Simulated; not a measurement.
# CoSi2/AlP/NiSi2: conductance against the thickness of the layer, part 2 of 3

How fast does the current through CoSi2/AlP/NiSi2 fall with each added layer? The lower electrode is CoSi2 fluorite(111) turned by 180 degrees (type B), the upper one NiSi2 fluorite(111); the barrier is AlP zinc blende(111) (whole bilayers). In the first transport cell, after relaxation, the nearest pair of electrode and barrier is Si–P at 2.30 Å, along the normal, at the lower face and Si–Al at 2.50 Å, along the normal, at the upper one. All share a net of side 3.79 Å, which strains the lower electrode by +0.0 %, the upper one by -1.3 % and the barrier by -2.7 %, against typed lattice constants near PBE's. The first steps treat the bulk electrodes alone.

PBE DFT, plane waves, PAW files (the session's first sound run).

So far, transmission at the Fermi level (a spin, zone mean): step 5 (T(E) of the junction) 0.0243. Also channels of the lower lead: step 5 1.27.

## Step 6: Conductance on a fine mesh, atomic planes in the barrier 4, gap between the electrodes 8.86 Å

System of this step: CoSi2/AlP/NiSi2. The cell holds 55 atoms: 9 Co, 34 Si, 2 P, 2 Al and 8 Ni. Its edges and angles: a = 3.790 Å, b = 3.790 Å, c = 74.054 Å, α = 90.0°, β = 90.0°, γ = 120.0°. Regions: left electrode, 26 atoms (9 Co and 17 Si); barrier, 4 atoms (2 P and 2 Al); right electrode, 25 atoms (17 Si and 8 Ni). Vacuum lies along c.

The conductance needs T(E) within ten thermal energies of the Fermi level, on steps under 1.5 kT, and a finer mesh (24×24), since the current can rest on few wavevectors.

input.yaml reads:

```yaml
crystal:
  lattice:
    - [3.79, 0.0, 0.0]
    - [-1.895, 3.2822362803, 0.0]
    - [0.0, 0.0, 74.0539532642]
  atoms:
    - { symbol: Co, position: [0.33333333, 0.66666667, 0.0945256761] }
    - { symbol: Si, position: [0.0, 0.0, 0.1049373095] }
    - { symbol: Si, position: [0.33333333, 0.66666667, 0.1258624994] }
    - { symbol: Co, position: [0.0, 0.0, 0.1362741328] }
    - { symbol: Si, position: [0.66666667, 0.33333333, 0.1466857663] }
    - { symbol: Si, position: [0.0, 0.0, 0.1676109562] }
    - { symbol: Co, position: [0.66666667, 0.33333333, 0.1780225896] }
    - { symbol: Si, position: [0.33333333, 0.66666667, 0.188434223] }
[... 43 atom lines left out ...]
    - { symbol: Si, position: [0.33333333, 0.66666667, 0.8623725005] }
    - { symbol: Ni, position: [0.66666667, 0.33333333, 0.8735012285] }
    - { symbol: Si, position: [0.0, 0.0, 0.8846299565] }
    - { symbol: Si, position: [0.66666667, 0.33333333, 0.9054743239] }
kpoints:
  mp_grid: { grid: [8, 8, 1] }
scf:
  occupations: { method: fermi_dirac, width: 0.1 }
  max_iter: 150
hamiltonian:
  xc: pbe
output:
  transmission:
    kmesh: [24, 24]
    e_range: [-0.26, 0.27]
    de: 0.0375
    leads: [[11, 14], [41, 44]]
```

The run is started by

```sh
> dft run input.yaml --threads 8 --pin off --max-ram 24576MiB --backend cpu --events-out ev --progress --plain --runs-dir out
```

The job ended after 3.5 min (8 threads of Arm Neoverse V2, shared host; peak memory 9.1 GiB; 23 min of CPU time).

Numbers from this step:

| Quantity | Value |
| --- | --- |
| free energy | -117075.6189 eV |
| Fermi energy | 8.991 eV |
| transmission at the Fermi level (a spin, zone mean) | 0.06206 |
| channels of the lower lead | 1.286 |
| channels of the upper lead | 1.040 |
| ballistic conductance of the lower lead | 8.08e14 S/m² |
| ballistic conductance of the upper lead | 6.67e14 S/m² |
| junction conductance | 3.90e13 S/m² |
| error estimates by source, in the log's order | 0.7, 0.8, 15, 10.5, 2.2 % |
| resistance-area product beyond the leads | 0.02428 Ω um² |

One spin. Transmission, zone mean against energy, zero at the Fermi level:

| energy (eV) | transmission, zone mean |
| --- | --- |
| -0.260 | 0.0590 |
| -0.223 | 0.0670 |
| -0.185 | 0.0609 |
| -0.147 | 0.0748 |
| -0.110 | 0.0799 |
| -0.072 | 0.0650 |
| -0.035 | 0.0643 |
| 0.003 | 0.0621 |
| 0.040 | 0.0555 |
| 0.077 | 0.0615 |
| 0.115 | 0.0693 |
| 0.152 | 0.0775 |
| 0.190 | 0.0773 |
| 0.228 | 0.0718 |
| 0.265 | 0.0669 |

One spin. The open channels, zone mean by energy, zero at the Fermi level:

| energy (eV) | lower lead | upper lead |
| --- | --- | --- |
| -0.260 | 1.54 | 0.821 |
| -0.223 | 1.54 | 0.832 |
| -0.185 | 1.49 | 0.852 |
| -0.147 | 1.44 | 0.946 |
| -0.110 | 1.40 | 0.998 |
| -0.072 | 1.38 | 1.01 |
| -0.035 | 1.32 | 1.11 |
| 0.003 | 1.29 | 1.04 |
| 0.040 | 1.26 | 1.07 |
| 0.077 | 1.21 | 1.13 |
| 0.115 | 1.21 | 1.15 |
| 0.152 | 1.20 | 1.25 |
| 0.190 | 1.16 | 1.27 |
| 0.228 | 1.14 | 1.31 |
| 0.265 | 1.09 | 1.33 |

Transmission over k1 and k2. At 0.0025 eV from the Fermi level.

Values, 12 rows by 16 columns, each cell a mean:
```
0.000 0.045 0.028 0.015 0.000 0.001 0.023 0.019 0.045 0.000 0.000 0.000 0.000 0.000 0.000 0.000
0.031 0.023 0.105 0.104 0.008 0.004 0.013 0.066 0.129 0.038 0.025 0.002 0.000 0.000 0.000 0.000
0.001 0.009 0.032 0.040 0.024 0.047 0.090 0.044 0.041 0.030 0.016 0.001 0.000 0.000 0.000 0.000
0.005 0.001 0.002 0.015 0.130 0.266 0.230 0.299 0.206 0.094 0.009 0.002 0.001 0.005 0.000 0.000
0.027 0.022 0.018 0.014 0.127 0.306 0.330 0.326 0.318 0.319 0.117 0.023 0.017 0.019 0.031 0.000
0.000 0.055 0.105 0.088 0.108 0.252 0.320 0.112 0.052 0.281 0.278 0.176 0.034 0.152 0.043 0.023
0.000 0.000 0.040 0.057 0.021 0.142 0.271 0.360 0.169 0.262 0.366 0.272 0.054 0.037 0.048 0.021
0.022 0.000 0.022 0.015 0.007 0.011 0.104 0.220 0.282 0.401 0.271 0.221 0.100 0.011 0.011 0.010
0.000 0.000 0.000 0.000 0.000 0.000 0.011 0.031 0.128 0.122 0.164 0.148 0.032 0.008 0.006 0.000
0.005 0.000 0.000 0.000 0.000 0.006 0.021 0.067 0.134 0.025 0.013 0.012 0.032 0.151 0.047 0.012
0.018 0.000 0.000 0.000 0.000 0.000 0.024 0.016 0.076 0.035 0.015 0.000 0.016 0.044 0.048 0.041
0.000 0.000 0.020 0.002 0.000 0.005 0.018 0.000 0.000 0.014 0.025 0.003 0.001 0.010 0.031 0.000
```
Columns: k1 (b1) from -0.5 to 0.458; rows upwards: k2 (b2) from -0.5 to 0.458.

G = 3.9e13 S/m² (1/G = 0.0256 Ω µm²). The largest error estimate is 15 %, from the mesh across the current. In the worse lead the potential repeats within 8.2 meV, which the program lets pass, though it still puts 10 % of error on the junction's conductance through them. By hand, Landauer's formula with T at one energy: G = (e²/h) ΣT / A = 3.874e-5 S × 0.124 / 12.44 Å² = 3.9e13 S/m², with T summed over both spins. The printed value averages T over the Fermi window and is 1.0 times this.

## Step 7: Conductance on a fine mesh, 57 atoms

System of this step: CoSi2/AlP/NiSi2. The cell holds 57 atoms: 9 Co, 34 Si, 3 P, 3 Al and 8 Ni. Cell: a = 3.790 Å, b = 3.790 Å, c = 77.282 Å, α = 90.0°, β = 90.0°, γ = 120.0°. Regions: left electrode, 26 atoms (9 Co and 17 Si); barrier, 6 atoms (3 P and 3 Al); right electrode, 25 atoms (17 Si and 8 Ni). Vacuum lies along c.

Barrier layers are added or taken out in the middle, and the relaxed faces stay.

input.yaml reads:

```yaml
crystal:
  lattice:
    - [3.79, 0.0, 0.0]
    - [-1.895, 3.2822362803, 0.0]
    - [0.0, 0.0, 77.2818250236]
  atoms:
    - { symbol: Co, position: [0.33333333, 0.66666667, 0.0905775711] }
    - { symbol: Si, position: [0.0, 0.0, 0.1005543362] }
    - { symbol: Si, position: [0.33333333, 0.66666667, 0.1206055324] }
    - { symbol: Co, position: [0.0, 0.0, 0.1305822975] }
    - { symbol: Si, position: [0.66666667, 0.33333333, 0.1405590626] }
    - { symbol: Si, position: [0.0, 0.0, 0.1606102588] }
    - { symbol: Co, position: [0.66666667, 0.33333333, 0.1705870239] }
    - { symbol: Si, position: [0.33333333, 0.66666667, 0.1805637889] }
[... 45 atom lines left out ...]
    - { symbol: Si, position: [0.66666667, 0.33333333, 0.8681208627] }
    - { symbol: Ni, position: [0.0, 0.0, 0.8787847711] }
    - { symbol: Si, position: [0.33333333, 0.66666667, 0.8894486795] }
    - { symbol: Si, position: [0.0, 0.0, 0.9094224289] }
kpoints:
  mp_grid: { grid: [8, 8, 1] }
scf:
  occupations: { method: fermi_dirac, width: 0.1 }
  max_iter: 150
hamiltonian:
  xc: pbe
output:
  transmission:
    kmesh: [24, 24]
    e_range: [-0.26, 0.27]
    de: 0.0375
    leads: [[11, 14], [43, 46]]
```

Elapsed: 4.2 min, on 8 threads; peak memory 9.4 GiB.

This step gave:

| Quantity | Value |
| --- | --- |
| free energy | -118370.0215 eV |
| Fermi energy | 8.865 eV |
| transmission at the Fermi level (a spin, zone mean) | 0.01847 |
| channels of the upper lead | 1.050 |
| junction conductance | 1.15e13 S/m² |
| error estimates by source, in the log's order | 1.2, 0.6, 15.5, 10.3, 0.8 % |
| resistance-area product beyond the leads | 0.08571 Ω um² |

One spin. The transmission, zone mean by energy, zero at the Fermi level:

| energy (eV) | transmission, zone mean |
| --- | --- |
| -0.260 | 0.0175 |
| -0.223 | 0.0227 |
| -0.185 | 0.0177 |
| -0.147 | 0.0208 |
| -0.110 | 0.0212 |
| -0.072 | 0.0179 |
| -0.035 | 0.0184 |
| 0.003 | 0.0185 |
| 0.040 | 0.0170 |
| 0.077 | 0.0192 |
| 0.115 | 0.0210 |
| 0.152 | 0.0226 |
| 0.190 | 0.0198 |
| 0.228 | 0.0190 |
| 0.265 | 0.0188 |

One spin. The open channels, zone mean by energy, zero at the Fermi level:

| energy (eV) | lower lead | upper lead |
| --- | --- | --- |
| -0.260 | 1.54 | 0.821 |
| -0.223 | 1.54 | 0.832 |
| -0.185 | 1.49 | 0.852 |
| -0.147 | 1.44 | 0.946 |
| -0.110 | 1.40 | 0.998 |
| -0.072 | 1.38 | 1.01 |
| -0.035 | 1.32 | 1.11 |
| 0.003 | 1.29 | 1.05 |
| 0.040 | 1.26 | 1.07 |
| 0.077 | 1.21 | 1.13 |
| 0.115 | 1.21 | 1.15 |
| 0.152 | 1.20 | 1.25 |
| 0.190 | 1.16 | 1.27 |
| 0.228 | 1.14 | 1.31 |
| 0.265 | 1.09 | 1.33 |

Transmission over k1 and k2. At 0.0025 eV from the Fermi level.

Ten even steps from '_' (0.000) to '@' (0.178):
```
______..____________..__________________________
____--..______________..--______________________
__....____________________....__________________
________..::__________::..______________________
________::..____________..::____________________
________________..::..__________________________
______________::==....==::______________________
____________..==----@@----==..__________________
____________::..--==****==--..::________________
__..________....@@**##**##**@@....________..____
____..__::____==--****____****--==____::__..____
____--__....__::--==##______##==--::__....__--__
______..__::____==--****____****--==____::__..__
______..________....@@**##**##**@@....________..
__________________::..--==****==--..::__________
____________________..==----@@----==..__________
________________________::==....==::____________
____________________________..::..______________
______________________::..____________..::______
________________________..::__________::..______
____________________....____________________....
________________________--..______________..--__
____________________________..____________..____
________________________________________________
```
Columns: k1 (b1) from -0.5 to 0.458; rows upwards: k2 (b2) from -0.5 to 0.458.

G = 1.1e13 S/m² (1/G = 0.0871 Ω µm²), 0.29 times the step before of this kind. The largest error estimate is 16 %, from the mesh across the current. In the worse lead the potential repeats within 8.2 meV, which the program lets pass, though it still puts 10 % of error on the junction's conductance through them.

## Step 8: Conductance, atomic planes in the barrier 8, gap between the electrodes 15.31 Å

System of this step: CoSi2/AlP/NiSi2. The cell holds 59 atoms: 9 Co, 34 Si, 4 P, 4 Al and 8 Ni. Cell: a = 3.790 Å, b = 3.790 Å, c = 80.510 Å, α = 90.0°, β = 90.0°, γ = 120.0°. Regions: left electrode, 26 atoms (9 Co and 17 Si); barrier, 8 atoms (4 P and 4 Al); right electrode, 25 atoms (17 Si and 8 Ni). Vacuum lies along c.

input.yaml reads:

```yaml
crystal:
  lattice:
    - [3.79, 0.0, 0.0]
    - [-1.895, 3.2822362803, 0.0]
    - [0.0, 0.0, 80.5096967831]
  atoms:
    - { symbol: Co, position: [0.33333333, 0.66666667, 0.0869460485] }
    - { symbol: Si, position: [0.0, 0.0, 0.0965228156] }
    - { symbol: Si, position: [0.33333333, 0.66666667, 0.1157701] }
    - { symbol: Co, position: [0.0, 0.0, 0.1253468671] }
    - { symbol: Si, position: [0.66666667, 0.33333333, 0.1349236342] }
    - { symbol: Si, position: [0.0, 0.0, 0.1541709187] }
    - { symbol: Co, position: [0.66666667, 0.33333333, 0.1637476858] }
    - { symbol: Si, position: [0.33333333, 0.66666667, 0.1733244528] }
[... 47 atom lines left out ...]
    - { symbol: Si, position: [0.0, 0.0, 0.8734082872] }
    - { symbol: Ni, position: [0.33333333, 0.66666667, 0.883644648] }
    - { symbol: Si, position: [0.66666667, 0.33333333, 0.8938810087] }
    - { symbol: Si, position: [0.33333333, 0.66666667, 0.9130539515] }
kpoints:
  mp_grid: { grid: [8, 8, 1] }
scf:
  occupations: { method: fermi_dirac, width: 0.1 }
  max_iter: 150
hamiltonian:
  xc: pbe
output:
  transmission:
    kmesh: [24, 24]
    e_range: [-0.26, 0.27]
    de: 0.0375
    leads: [[11, 14], [45, 48]]
```

The job ended after 4.5 min (8 threads; peak memory 9.9 GiB).

One spin. Transmission, zone mean against energy, zero at the Fermi level:

| energy (eV) | transmission, zone mean |
| --- | --- |
| -0.260 | 0.00534 |
| -0.223 | 0.00423 |
| -0.185 | 0.00410 |
| -0.147 | 0.00537 |
| -0.110 | 0.00584 |
| -0.072 | 0.00490 |
| -0.035 | 0.00501 |
| 0.003 | 0.00491 |
| 0.040 | 0.00451 |
| 0.077 | 0.00494 |
| 0.115 | 0.00543 |
| 0.152 | 0.00588 |
| 0.190 | 0.00529 |
| 0.228 | 0.00552 |
| 0.265 | 0.00608 |

G = 3.1e12 S/m² (1/G = 0.326 Ω µm²), 0.27 times the step before of this kind. The largest error estimate is 21 %, from the mesh across the current. In the worse lead the potential repeats within 8.2 meV, which the program lets pass, though it still puts 11 % of error on the junction's conductance through them.

## Step 9: Conductance, atomic planes in the barrier 12, gap between the electrodes 21.77 Å

System of this step: CoSi2/AlP/NiSi2. The cell holds 63 atoms: 9 Co, 34 Si, 6 P, 6 Al and 8 Ni. Its edges and angles: a = 3.790 Å, b = 3.790 Å, c = 86.965 Å, α = 90.0°, β = 90.0°, γ = 120.0°. Regions: left electrode, 26 atoms (9 Co and 17 Si); barrier, 12 atoms (6 P and 6 Al); right electrode, 25 atoms (17 Si and 8 Ni). Vacuum lies along c.

input.yaml reads:

```yaml
crystal:
  lattice:
    - [3.79, 0.0, 0.0]
    - [-1.895, 3.2822362803, 0.0]
    - [0.0, 0.0, 86.965440302]
  atoms:
    - { symbol: Co, position: [0.33333333, 0.66666667, 0.0804917445] }
    - { symbol: Si, position: [0.0, 0.0, 0.0893575952] }
    - { symbol: Si, position: [0.33333333, 0.66666667, 0.1071760876] }
    - { symbol: Co, position: [0.0, 0.0, 0.1160419384] }
    - { symbol: Si, position: [0.66666667, 0.33333333, 0.1249077891] }
    - { symbol: Si, position: [0.0, 0.0, 0.1427262815] }
    - { symbol: Co, position: [0.66666667, 0.33333333, 0.1515921323] }
    - { symbol: Si, position: [0.33333333, 0.66666667, 0.160457983] }
[... 51 atom lines left out ...]
    - { symbol: Si, position: [0.66666667, 0.33333333, 0.8828056251] }
    - { symbol: Ni, position: [0.0, 0.0, 0.8922821056] }
    - { symbol: Si, position: [0.33333333, 0.66666667, 0.9017585862] }
    - { symbol: Si, position: [0.0, 0.0, 0.9195082555] }
kpoints:
  mp_grid: { grid: [8, 8, 1] }
scf:
  occupations: { method: fermi_dirac, width: 0.1 }
  max_iter: 150
hamiltonian:
  xc: pbe
output:
  transmission:
    kmesh: [24, 24]
    e_range: [-0.26, 0.27]
    de: 0.0375
    leads: [[11, 14], [49, 52]]
```

The job ended after 4.7 min (8 threads; peak memory 11 GiB; 31 min of CPU time).

One spin. Transmission, zone mean against energy, zero at the Fermi level:

| energy (eV) | transmission, zone mean |
| --- | --- |
| -0.260 | 4.0e-4 |
| -0.223 | 3.5e-4 |
| -0.185 | 3.2e-4 |
| -0.147 | 3.6e-4 |
| -0.110 | 3.5e-4 |
| -0.072 | 3.2e-4 |
| -0.035 | 3.3e-4 |
| 0.003 | 3.4e-4 |
| 0.040 | 3.1e-4 |
| 0.077 | 3.4e-4 |
| 0.115 | 3.8e-4 |
| 0.152 | 4.1e-4 |
| 0.190 | 3.7e-4 |
| 0.228 | 3.9e-4 |
| 0.265 | 4.7e-4 |

G = 2.1e11 S/m² (1/G = 4.82 Ω µm²), 0.068 times the step before of this kind. The largest error estimate is 22 %, from the mesh across the current. In the worse lead the potential repeats within 8.1 meV, which the program lets pass, though it still puts 10 % of error on the junction's conductance through them.

## Step 10: Conductance, atomic planes in the barrier 14, gap between the electrodes 24.99 Å

System of this step: CoSi2/AlP/NiSi2. The cell holds 65 atoms: 9 Co, 34 Si, 7 P, 7 Al and 8 Ni. Its edges and angles: a = 3.790 Å, b = 3.790 Å, c = 90.193 Å, α = 90.0°, β = 90.0°, γ = 120.0°. Regions: left electrode, 26 atoms (9 Co and 17 Si); barrier, 14 atoms (7 P and 7 Al); right electrode, 25 atoms (17 Si and 8 Ni). Vacuum lies along c.

input.yaml reads:

```yaml
crystal:
  lattice:
    - [3.79, 0.0, 0.0]
    - [-1.895, 3.2822362803, 0.0]
    - [0.0, 0.0, 90.1933120615]
  atoms:
    - { symbol: Co, position: [0.33333333, 0.66666667, 0.077611076] }
    - { symbol: Si, position: [0.0, 0.0, 0.0861596324] }
    - { symbol: Si, position: [0.33333333, 0.66666667, 0.10334043] }
    - { symbol: Co, position: [0.0, 0.0, 0.1118889864] }
    - { symbol: Si, position: [0.66666667, 0.33333333, 0.1204375428] }
    - { symbol: Si, position: [0.0, 0.0, 0.1376183403] }
    - { symbol: Co, position: [0.66666667, 0.33333333, 0.1461668967] }
    - { symbol: Si, position: [0.33333333, 0.66666667, 0.1547154531] }
[... 53 atom lines left out ...]
    - { symbol: Si, position: [0.0, 0.0, 0.8869998209] }
    - { symbol: Ni, position: [0.33333333, 0.66666667, 0.8961371537] }
    - { symbol: Si, position: [0.66666667, 0.33333333, 0.9052744864] }
    - { symbol: Si, position: [0.33333333, 0.66666667, 0.922388924] }
kpoints:
  mp_grid: { grid: [8, 8, 1] }
scf:
  occupations: { method: fermi_dirac, width: 0.1 }
  max_iter: 150
hamiltonian:
  xc: pbe
output:
  transmission:
    kmesh: [24, 24]
    e_range: [-0.26, 0.27]
    de: 0.0375
    leads: [[11, 14], [51, 54]]
```

The job ended after 5.1 min (8 threads; peak memory 12 GiB).

(Part 2 of 3 ends here.)

[Logs are printed without paths, hosts, clocks, repeated set-up lines and the standing remarks that a program may print on its own settings, such as how far it seeks lower states.]

[Hosts, paths, dates, database ids (printed as entryN), source tags and the programs' standing remarks are cut or masked in the printed files.]
